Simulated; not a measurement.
Relaxing chromium (hcp)

Level of theory: DFT, revPBE, plane waves (420 eV) with PAW, scalar-relativistic. (PAW data from PBE, frozen cores regenerated.)

k-point mesh 14×14×8, Fermi-Dirac smearing 0.05 eV, starting moments 1.50, -1.50 μB. Cell and atoms relax.

Starting structure:

```
Cr
1.0
     2.56926    0.00000    0.00000
    -1.28463    2.22504    0.00000
     0.00000    0.00000    4.19560
Cr
2
Cartesian
  0.0000 1.4834 1.0489
  1.2846 0.7417 3.1467
```

**Question.** What cell does the relaxation end in?

**Answer.** P6_3/mmc with a = 2.498 Å, c = 4.479 Å (c/a = 1.793); 12.10 Å³ per atom against 11.99 at the start (0.9 %).

**Question.** How much energy does the relaxation gain?

**Answer.** 47.1 meV per atom.

**Question.** Which magnetic state does it end in?

**Answer.** non-magnetic.

Timing: the revPBE relaxation behind this (2 atoms in its input) took 54 s on 2 threads of Arm Neoverse V2. The host was shared, and the program was a development build.
